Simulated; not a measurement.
All numbers below come from DFT PBE, scalar-relativistic, plane waves, PAW. Settings: cutoff 420 eV, Γ-centred meshes spaced at most about 0.3 Å⁻¹, and about 0.25 Å⁻¹ or finer for metals (2π included), Gaussian smearing. No spin polarisation.

All energies are static (0 K, no zero-point motion).

Problem. Order these relaxed structures of HfB₃N by energy, lowest first, with the energy over the lowest of them.
1.

Space group Pmn2_1 (No. 31). a = 3.132 Å, b = 5.264 Å, c = 5.881 Å, α = 90.00°, β = 90.00°, γ = 90.00°
```
atom  site  symmetry       x       y       z
  Hf    2a       m.. 0.0000  0.8166  0.0015
   B    2a       m.. 0.5000  0.4422  0.8479
   B    2a       m.. 0.5000  0.2060  0.0845
   B    2a       m.. 0.5000  0.4979  0.1983
   N    2a       m.. 0.5000  0.1130  0.8678
```

2.

Space group R32:H (No. 155). a = 6.288 Å, b = 6.288 Å, c = 4.394 Å, α = 90.00°, β = 90.00°, γ = 120.00°
```
atom  site  symmetry       x       y       z
  Hf    3a        32  0.0000  0.0000  0.0000
   B    9e        .2  0.0000  0.2428  0.5000
   N    3b        32  0.0000  0.0000  0.5000
```

3.

Space group Pmc2_1 (No. 26). a = 3.420 Å, b = 5.344 Å, c = 5.384 Å, α = 90.00°, β = 90.00°, γ = 90.00°
```
atom  site  symmetry       x       y       z
  Hf    2a       m.. 0.0000  0.8289  0.0483
   B    2b       m.. 0.5000  0.8415  0.6516
   B    2b       m.. 0.5000  0.0714  0.8544
   B    2b       m.. 0.5000  0.3866  0.8336
   N    2b       m.. 0.5000  0.5489  0.6120
```

4.

Space group C2/m (No. 12). a = 11.661 Å, b = 2.998 Å, c = 6.047 Å, α = 90.00°, β = 111.40°, γ = 90.00°
| atom | site | symmetry | x | y | z |
| --- | --- | --- | --- | --- | --- |
| Hf | 4i | m | 0.9462 | 0.5000 | 0.1969 |
| B | 4i | m | 0.7684 | 0.0000 | 0.0690 |
| B | 4i | m | 0.7779 | 0.5000 | 0.4800 |
| B | 4i | m | 0.6687 | 0.5000 | 0.6113 |
| N | 2c | 2/m | 0.0000 | 0.0000 | 0.5000 |
| N | 2a | 2/m | 0.0000 | 0.0000 | 0.0000 |

Solution. 4 (0 meV/atom), 3 (37 meV/atom), 1 (109 meV/atom), 2 (153 meV/atom). Counting B or N atoms around Hf (for each partner element, those within 1.25 times its shortest distance or 1.15 times the sum of covalent radii, where it is the nearest in units of that sum or under 1.3; a plus sign parts groups by distance over the sum of covalent radii): cell 4 has Hf 9; cell 3 has Hf 12+2; cell 1 has Hf 12; cell 2 has Hf 14. Cell 4 holds B–B nets (shortest 1.69 Å); cell 3 holds B–B chains (shortest 1.64 Å); cell 1 holds B–B nets (shortest 1.68 Å); cell 2 holds B–B chains (shortest 1.77 Å). All come from invented guesses.

Spin–orbit coupling, which can matter for Hf, is left out. Cells relaxed within their symmetry can be saddle points. Some structure types and database cells were kept out of the candidates from the start, so a known form may be missing.
